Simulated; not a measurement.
**Calculated with an electronic-structure code: LaCuSeO, settings compared**

The input file (plane waves):

```yaml
crystal:
  lattice:
    - [3.915448, 0.032413, 0.058027]
    - [0.032413, 4.059426, 0.021599]
    - [0.125518, 0.046721, 9.18479]
  atoms:
    - { symbol: Cu, position: [0.269456, 0.694288, 0.504672] }
    - { symbol: Cu, position: [0.776195, 0.229392, 0.496741] }
    - { symbol: La, position: [0.27593, 0.175732, 0.135958] }
    - { symbol: La, position: [0.728922, 0.774117, 0.855645] }
    - { symbol: Se, position: [0.29643, 0.279788, 0.649665] }
    - { symbol: Se, position: [0.750023, 0.719584, 0.312937] }
    - { symbol: O, position: [0.209411, 0.783282, 0.971753] }
    - { symbol: O, position: [0.748352, 0.316162, 0.9991] }
kpoints:
  mp_grid: { grid: [5, 5, 2], shift: [0.5, 0.0, 0.0] }
magnetization:
  spin_polarized: true
scf:
  occupations: { method: fermi_dirac }
hamiltonian:
  pseudopotentials: { kind: paw }
  xc: r2scan
  hubbard: { projectors: atomic, sites: [{ species: Cu, l: d, u_eff: 3.91 }] }
basis:
  ecutwfc: 500
output:
  forces: true
  stress: true
  eigenvalues: true
  write_density: true
  write_potential: true
  elf: true
  volumetric_format: npy
```

Launch command:

```bash
dft run input.yaml --threads 1 --pin off --max-ram 2560MiB --backend cpu --events-out ev --progress --plain --runs-dir out
```

Origin of the cell: a strained cell with displaced atoms, so it need not be a known compound.

The smearing width isn't typed, so it takes its default of 0.1 eV.

Output of this run (shortened):

```
SCF iter   1: F=—  HF=-37896.404347 eV  Δρ=2.51e-2  dr2=4.48e0  dr2_τ=1.94e-2  dr2_m=0.00e0  M=0.000 μB ∫|m|=0.000 μB
SCF iter   2: F=—  HF=-37896.108835 eV  Δρ=1.46e-2  dr2=1.58e0  dr2_τ=9.01e-3  dr2_m=0.00e0  M=0.000 μB ∫|m|=0.000 μB
SCF iter   3: F=—  HF=-37894.783082 eV  Δρ=1.04e-2  dr2=6.14e-1  dr2_τ=5.92e-3  dr2_m=4.97e-2  M=0.855 μB ∫|m|=0.864 μB
SCF iter   4: F=—  HF=-37895.988464 eV  Δρ=1.15e-2  dr2=4.92e-1  dr2_τ=4.92e-3  dr2_m=4.68e-2  M=0.000 μB ∫|m|=0.085 μB  defer=37
SCF iter   5: F=—  HF=-37896.013693 eV  Δρ=6.11e-3  dr2=2.11e-1  dr2_τ=9.12e-4  dr2_m=0.00e0  M=0.000 μB ∫|m|=0.000 μB
[… 4 lines left out …]
SCF iter  10: F=—  HF=-37896.011904 eV  Δρ=2.19e-4  dr2=1.71e-4  dr2_τ=4.84e-7  dr2_m=0.00e0  M=0.000 μB ∫|m|=0.000 μB
SCF iter  11: F=—  HF=-37896.011850 eV  Δρ=6.39e-5  dr2=1.60e-5  dr2_τ=6.07e-8  dr2_m=0.00e0  M=0.000 μB ∫|m|=0.000 μB
SCF iter  12: F=—  HF=-37896.011852 eV  Δρ=2.26e-5  dr2=2.91e-6  dr2_τ=1.63e-8  dr2_m=0.00e0  M=0.000 μB ∫|m|=0.000 μB
SCF iter  13: F=—  HF=-37896.011853 eV  Δρ=1.20e-5  dr2=8.81e-7  dr2_τ=1.02e-8  dr2_m=0.00e0  M=0.000 μB ∫|m|=0.000 μB
SCF iter  14: F=-37896.011853 eV  HF=-37896.011853 eV  Δρ=3.26e-6  dr2=5.08e-8  dr2_τ=1.13e-9  dr2_m=0.00e0  M=0.000 μB ∫|m|=0.000 μB
SCF 1 converged in 14 iterations: F = -37896.011853 eV  dr2 = 5.08e-8
SCF converged after 14 iterations
Magnetization: 0.0000 μB (52.0000 up, 52.0000 down)
Absolute magnetization: 0.0000 μB (∫|ρ↑−ρ↓|)
Spin contamination: 0.0000 ħ² per cell (⟨S²⟩ above its minimum at these occupations)
Per-site moments (μB) at R_I (Å): [(0.0, 0.881982), (0.0, 0.957481), (0.0, 0.919399), (0.0, 0.903451), (0.0, 0.881982), (0.0, 1.049041), (0.0, 0.903451), (0.0, 0.935943)]
Free energy (F): -37896.011853 eV
Harris-Foulkes:  -37896.011853 eV  (|F-HF|=5.94e-9)
Internal energy: -37896.011849 eV  (E = F + TS)
E sigma→0 (E₀):  -37896.011851 eV
Entropy (-TS):   -0.000004 eV (-0.000 meV/atom)
Fermi energy:    12.487364 eV
--- Per-component energies (eV) ---
  E_band       = -1678.271865
  E_kinetic    = 1586.735475
  E_local      = -19974.553112  (includes V_loc(G=0)·N_el)
  E_nonlocal   = -85.890981
  E_hartree    = 9294.105183
  E_xc         = -778.167836
  E_vxc        = -995.892390  (∫ρ·V_xc dr)
  E_hubbard    = 0.326953  (on-site DFT+U / exact-exchange correction)
  E_vhub       = -38.115667  (the Hubbard potential's part of the band-sum identity)
  E_paw        = -18428.443632  (= ΣΔE_a)
  E_vpaw       = -816.380631  (= ΣTr[D̂ρ^β])
  E_aug_tail   = 0.001922  (compensation charges beyond the density's cutoff)
  E_vtau       = 57.619118  (kinetic-family band-sum trace: ∫τ·v_τ [+ j·A + Jᵃ·Aᵃ] dr)
  E_ewald      = -9506.067209
[… 9 lines left out …]
  atom   5  Se    -0.836216    -1.971931     1.752141
  atom   6  Se     0.343789     0.140074     0.422824
  atom   7  O      1.244866    -0.042157     0.892577
  atom   8  O     -0.295386    -1.833129     0.115873
  max |Σ_I F_I| component: 3.86e-5 eV/Å
--- Stress (GPa, compression-positive) ---
        7.838235      -0.939872      -2.739407
       -0.939872       4.579545      -1.619789
       -2.739408      -1.619790       3.773141
  P = ⅓ Tr σ = 5.3970 GPa (53.970 kbar)
Occupation matrices written to <dir>
```

The same input was run again with these changes:

1. `basis.xc_grid` default → 3
2. `hamiltonian.dispersion` default → d3bjatm
3. `hamiltonian.hubbard` { projectors: atomic, sites: [{ species: Cu, l: d, u_eff: 3.91 }] } → { sites: [{ species: La, l: f, u_eff: 1.0 }], double_counting: amf }; `scf.eigensolver.kind` default → davidson; `basis.precision` default → f64; `basis.ecutwfc` 500 → "450 eV"
4. `scf.max_iter` default → 3

| run | end | SCF iterations | P (GPa) | max force component (eV/Å) | moment (μB) | ΔE(σ→0) (meV/atom) |
| --- | --- | --- | --- | --- | --- | --- |
| base | converged | 14 | 5.40 | 1.977 | 0.00 | 0 |
| 1 | converged | 14 | 5.40 | 1.977 | 0.00 | 0.00 |
| 2 | converged | 14 | 4.27 | 1.977 | 0.00 | – |
| 3 | converged | 15 | 4.91 | 1.972 | 0.00 | – |
| 4 | SCF not converged | 3 | – | – | – | – |

Energies are compared only where functional, datasets, charge and starting cell are the same.

Caveats of the base run: no spin-orbit coupling, though heavy elements are present; spin is on but no moment was typed.

Run 3: the cutoff lies below the datasets' advice.

The base run ran for 58 s on 1 thread of Intel(R) Xeon(R) 6975P-C (Granite Rapids) (shared host), peak memory 1.1 GiB, from the program's own first density.
